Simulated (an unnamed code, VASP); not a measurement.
## One calculation of SbS, two programs

```xyz
2
Lattice="3.7293 0.0000 0.0000 0.0000 3.7293 0.0000 0.0000 0.0000 3.7293" Properties=species:S:1:pos:R:3 pbc="T T T"
Sb    0.0000    0.0000    0.0000
S     1.8647    1.8647    1.8647
```

Change from the starting cell: species swapped into the CuPd type (Pm-3m, No. 221).

Alike in both runs: task relaxation of cell and atoms; functional PBE; k mesh 6 × 6 × 6; occupations gaussian, width 0.1 eV; no spin polarisation.

```csv
,VASP,unnamed code
version,VASP 6.6.1,unnamed code
potentials or method,"VASP PAW PBE potentials, release 64 (Sb, S)","scalar-relativistic, plane waves, PAW"
plane-wave cutoff (eV),600,420
valence electrons in the cell,11,21
```

|  | VASP | unnamed code | unnamed code less VASP |
| --- | --- | --- | --- |
| gap on the k mesh at the Fermi level, each at its own relaxed structure (eV) | none | none | - |
| relaxed volume (Å³/atom) | 21.00 | 21.15 | +0.146 |
| relaxed cell length with the largest relative difference (Å) | 3.476 | 3.484 | +0.0080 |
| energy change over the relaxation (meV/atom) | -183 | -177 | +6.9 |

A gap of «none» marks a metal or a gap that the smearing closes. The two sets of potentials don't hold the same shells in valence.

Caveats: the volume moved by over 15 % (VASP). Spin-orbit coupling is left out, which matters for the levels of Sb.

Time and hardware:

- unnamed code: 6.2 s of wall time on 1 thread of an Arm Neoverse V1, started by `dft run input.yaml --threads 1 --pin off --max-ram 2048MiB --backend cpu --events-out ev --progress --plain --runs-dir out`.

Each run was timed once on a host shared with other jobs, which can slow it. The unnamed code's time covers its whole relaxation, of 5 steps. The unnamed code was a development build.
